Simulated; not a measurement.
Levels of theory for GeF (chair-type functionalised monolayer)

All numbers come from an electronic-structure code. No magnetic order. The prototype was imposed, so other structures may be more stable.

The cell is GeF as a chair-type functionalised monolayer; cell and atoms were relaxed with r2SCAN. The sheet's in-plane cell has a = 4.171 Å, b = 4.171 Å (γ = 120.0°), and its outermost atoms lie 4.09 Å apart along the normal. Around Ge lie 1 F at 1.74 Å and 3 Ge at 2.48 Å; around F lie 1 Ge at 1.74 Å.

Gaps on the r2SCAN cell, each the least over its mesh and the special points:
```
  level   k mesh  gap (eV)    kind  edges  least direct gap (eV)        rough cost
    LDA  12×12×1      0.01  direct      Γ                   0.01   40 core-seconds
    PBE  12×12×1      0.15  direct      Γ                   0.15   70 core-seconds
PBE+SOC  12×12×1      0.07  direct      Γ                   0.07    4 core-minutes
 r2SCAN  12×12×1      0.38  direct      Γ                   0.38  110 core-seconds
```
PBE, PBE+SOC: smearing of 0.02 eV; the others have fixed occupations.
Wave cutoffs: 420 eV, 500 eV (r2SCAN). Gaps under 0.1 eV (LDA, PBE+SOC) can't be told from a closed one: the bands may be in normal order or already inverted, which a gap's size doesn't show.
Costs come from shared machines and give only the order; PBE's includes the band path. The runs had 4 threads of Intel(R) Xeon(R) Processor @ 2.50GHz (Skylake/Cascade Lake), on a shared host.

r2SCAN gives a direct gap of 0.38 eV at Γ. Spin-orbit coupling changes the PBE gap by -0.09 eV, to 0.07 eV. With so small a gap spin-orbit coupling can invert the bands, which the size of the gap doesn't show: the edges may have crossed and parted again.

Spin-orbit coupling moves the least or the direct gap by up to 0.09 eV, so it is at the margin where a tenth of an eV counts. All these functionals give a gap of the same kind, direct.

Only the levels marked +SOC include spin-orbit coupling.

For some runs the program warns that the potential is rough where the density is thin, which bears on empty states near the vacuum.
